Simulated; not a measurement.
input.yaml:

```yaml
crystal:
  lattice:
    - [0.0, 3.5382096368, 3.5382096368]
    - [3.5382096368, 0.0, 3.5382096368]
    - [3.5382096368, 3.5382096368, 0.0]
  atoms:
    - { symbol: Th, position: [0.0282628816, 0.0282628816, -0.0282628816] }
    - { symbol: Te, position: [0.25, 0.25, 0.25] }
basis:
  ecutwfc: 420
  ecutrho_ratio: 4
kpoints:
  mp_grid: { grid: [8, 8, 8] }
hamiltonian:
  xc: pbe
scf:
  occupations: { method: gaussian, width: 0.05 }
output:
  forces: true
  stress: true
  eigenvalues: true
```

Launched as:
```sh
dft run input.yaml --threads 2 --pin off --max-ram 3072MiB --backend cpu --events-out ev --progress --plain --runs-dir out
```

The start was a prototype's sites filled with these elements. The Crystallography Open Database lists the compound in space group Pm-3m, so this is a trial structure.

Q: Before reading the output: what should come out?

A: Pressure 0.6 GPa, gap on the mesh zero (metallic), largest force component 0.973 eV/Å (PBE, scalar-relativistic).

Output, machine lines left out:

```
Pseudopotentials: kind: paw
Pseudopotential: Th, paw, valence charge 12, recommended cutoff 420 eV (normal), Th.paw
Pseudopotential: Te, paw, valence charge 16, recommended cutoff 420 eV (normal), Te.paw
Crystal: 2 atoms, lattice volume = 88.589 Å³
Basis set: ecut = 420 eV, 1759 PW (Γ), exchange–correlation on 72×72×72 points (8 copies of the dense FFT grid, shifted against one another)
Bands: 18, of which v1, the nominal top of the filled ones, is band 14 counted from 1 (13 counted from 0)
Symmetry: 4 space group operations
Space group: Imm2 (ITA 44), of the structure as read, at distance tolerance 4.5e-5 Å
k-points: 95 of 512 (time reversal used)
Initial density: superposition of atomic densities (neutral atoms: chi_scale 0, normalization atom), corrected by the library's trained network
Initial wavefunctions: pseudopotential atomic-orbital guess
Functional: x = pbe(κ = 0.804, μ = 0.21951), c = pbe(β = 0.06672)
```

SCF trace (energy estimate counted from the last row):
```tsv
iteration	ΔE (eV)	density residual (eV)
1	-0.009	3.92e-2
2	-7.9e-04	4.63e-3
3	-2.8e-04	1.19e-3
4	-2.8e-05	1.73e-4
5	-1.0e-06	1.18e-5
6	0.000	6.17e-7
7	0.000	6.11e-8
```

```
SCF 1 converged in 7 iterations: F = -20213.909324 eV  dr2 = 6.11e-8
SCF converged after 7 iterations
Free energy (F): -20213.909324 eV
E sigma→0 (E₀):  -20213.906807 eV
Entropy (-TS):   -0.005034 eV (-2.517 meV/atom)
Fermi energy:    9.087728 eV
--- Forces (eV/Å), atoms counted from 1 ---
  atom   1  Th     0.00000000     0.00000000    -0.97333403
  atom   2  Te     0.00000000     0.00000000     0.97327138
--- Stress (GPa, compression-positive) ---
        0.899594       4.078642       0.000000
        4.078642       0.899594       0.000000
        0.000000       0.000000       0.003120
  P = ⅓ Tr σ = 0.6008 GPa (6.008 kbar)
```

Cost: 4.5 s on 2 threads of Intel(R) Xeon(R) 6975P-C (Granite Rapids) (shared host), peak memory 0.55 GiB.

No spin–orbit coupling, a notable omission for heavy elements.
